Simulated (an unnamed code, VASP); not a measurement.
Pt: VASP beside the unnamed code

```
CELL_PARAMETERS angstrom
4.18885 0.00000 0.00000
0.00000 4.18885 0.00000
0.00000 0.00000 4.18885
ATOMIC_POSITIONS crystal
Pt 0.03000 0.03000 0.03000
Pt 0.47000 0.97000 0.53000
Pt 0.53000 0.47000 0.97000
Pt 0.97000 0.53000 0.47000
```

Alike in both runs: task relaxation of cell and atoms; functional PBE; k mesh 4 × 4 × 4; occupations gaussian, width 0.1 eV; no spin polarisation.

|  | VASP | unnamed code |
| --- | --- | --- |
| version | VASP 6.6.1 | unnamed code |
| potentials or method | VASP PAW PBE potentials, release 64 (Pt) | scalar-relativistic, plane waves, PAW |
| plane-wave cutoff (eV) | 600 | 420 |
| valence electrons in the cell | 40 | 72 |

The unnamed code gave:

```
gap on the k mesh at the Fermi level, each at its own relaxed structure (eV) : none
relaxed volume (Å³/atom)                                                     : 15.59
relaxed cell length with the largest relative difference (Å)                 : 3.966
energy change over the relaxation (meV/atom)                                 : -331
```

Question: Which values does VASP return?

Answer: gap on the k mesh at the Fermi level, each at its own relaxed structure (eV): none; relaxed volume (Å³/atom): 15.56; relaxed cell length with the largest relative difference (Å): 3.963; energy change over the relaxation (meV/atom): -334.

A gap of «none» marks a metal or a gap that the smearing closes. The two sets of potentials don't hold the same shells in valence.

Caveats: the k mesh is coarse (spacing up to 0.37 Å⁻¹), so the values aren't converged; the volume moved by over 15 % (VASP). Spin-orbit coupling is left out, which matters for the levels of Pt.
